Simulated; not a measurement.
A trial structure of Si5Te was built thus: random cell by space group and Wyckoff sites (P4/mmm, No. 123). The dimensions are guesses.

```xyz
6
Lattice="4.1517 0.0000 0.0000 0.0000 4.1517 0.0000 0.0000 0.0000 6.2637" Properties=species:S:1:pos:R:3 pbc="T T T"
Si    0.0000    2.0758    4.7401
Si    2.0758    0.0000    4.7401
Si    0.0000    2.0758    1.5235
Si    2.0758    0.0000    1.5235
Si    2.0758    2.0758    3.1318
Te    0.0000    0.0000    0.0000
```

These are results of DFT PBE, scalar-relativistic, plane waves, PAW, not measurements. Cutoff 420 eV, Gaussian smearing, Γ-centred meshes. Cell and atoms relax first on a coarse mesh and then on a finer one. In between, the cell is made exact in the group found at 0.06 Å. In metals the finer mesh still leaves noise of several meV/atom or more. The steps can't lower the symmetry of their start. No spin polarisation.

A guess keeps its type if space group and coordination stay and the shape of the cell changes little (axis ratios within about 15 %, angles within 6°); the volume may change.

Question: Does this structure survive the relaxation?

Answer: It doesn't keep its type. The symmetry stays P4/mmm (No. 123). The volume per atom grows by 4.4 %, from 18.0 to 18.8 Å³. The shortest distance goes from 2.57 Å (Si–Te) to 2.51 Å (Si–Si). The ratio c/a of the conventional cell changes by a factor of 1.67. Counting neighbours within 15 % of an atom's shortest distance, the start has Si 8, Te 8 and the end Si 6/8, Te 12. In detail, at the end Si on a site of symmetry 2mm is surrounded by 6 Si at 2.51–2.62 Å and 2 Te at 3.10 Å; around Si on a site of symmetry 4/mmm lie 8 Si at 2.62 Å; Te has 8 Si at 3.10 Å and 4 Te at 3.55 Å.

```yaml
crystal:
  lattice:
    - [3.55034, 0.00000, 0.00000]
    - [0.00000, 3.55034, 0.00000]
    - [0.00000, 0.00000, 8.94387]
  atoms:
    - { symbol: Si, position: [0.00000, 0.50000, 0.71604] }
    - { symbol: Si, position: [0.50000, 0.00000, 0.71604] }
    - { symbol: Si, position: [0.00000, 0.50000, 0.28396] }
    - { symbol: Si, position: [0.50000, 0.00000, 0.28396] }
    - { symbol: Si, position: [0.50000, 0.50000, 0.50000] }
    - { symbol: Te, position: [0.00000, 0.00000, 0.00000] }
```

The last run used a 10×10×6 mesh (in the run's order of axes) for its 6-atom cell and Gaussian smearing of 0.10 eV. Spin–orbit coupling, which can matter for Te, is left out. A structure relaxed within its symmetry needn't be a true minimum. Another cell of Si5Te relaxed alike, in P-62m, lies 41 meV/atom lower, so this cell isn't the stable form at this level.

In counts of neighbours, a slash parts the counts of unlike sites.

Wall time of the runs with 6 atoms in the input, where recorded: PBE single point, 7.2 s; PBE cell relaxation (3 runs), 87 s to 5.4 min each. They ran on one thread of AMD EPYC (Zen 3). Launch command: `dft run input.yaml --threads 1 --pin off --max-ram 2560MiB --backend cpu --events-out ev --progress --plain --runs-dir out`. This isn't a like-for-like benchmark. The hosts were shared with other jobs. The program was a development build.
